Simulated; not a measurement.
# AgBr: response properties

Computed with an electronic-structure code (DFT PBE, scalar-relativistic, plane waves, PAW, unless a step's input says otherwise).

### Step 1. The structure to begin with

The structure is cubic, space group Fm-3m (No. 225). The conventional cell has a = 5.740 Å, b = 5.740 Å, c = 5.740 Å, α = 90.00°, β = 90.00°, γ = 90.00°. Ag (site symmetry m-3m) is surrounded by 6 Br at 2.87 Å. Around Br (site symmetry m-3m) lie 6 Ag at 2.87 Å.

Coordinates:

```
CELL_PARAMETERS angstrom
0.00000 2.87015 2.87015
2.87015 0.00000 2.87015
2.87015 2.87015 0.00000
ATOMIC_POSITIONS crystal
Ag 0.00000 0.00000 0.00000
Br 0.50000 0.50000 0.50000
```

The structure comes from the Crystallography Open Database.

(A quick probe on a coarse mesh, which set the mesh and smearing, is not shown.)

### Step 3. Full relaxation

input.yaml reads:

```yaml
crystal:
  lattice:
    - [0.0, 2.87015, 2.87015]
    - [2.87015, 0.0, 2.87015]
    - [2.87015, 2.87015, 0.0]
  atoms:
    - { symbol: Ag, position: [0.0, 0.0, 0.0] }
    - { symbol: Br, position: [0.5, 0.5, 0.5] }
basis:
  ecutwfc: 420
kpoints:
  mp_grid: { grid: [4, 4, 4] }
hamiltonian:
  xc: pbe
scf:
  occupations: { method: gaussian, width: 0.02 }
output:
  forces: true
  stress: true
  eigenvalues: true
relax:
  adjacent_minimum: "off"
  f_tol: 0.005
  max_steps: 80
  cell: { stress_tol: 0.05 }
```

Launch:

```console
dft run input.yaml --threads 1 --pin off --max-ram 2560MiB --backend cpu --events-out ev --progress --plain --runs-dir out
```

Q: Estimate wall time and peak memory on 1 thread of Intel Xeon 6975P-C (Granite Rapids), shared host.

About 2.5 s, with a peak of 0.37 GiB.
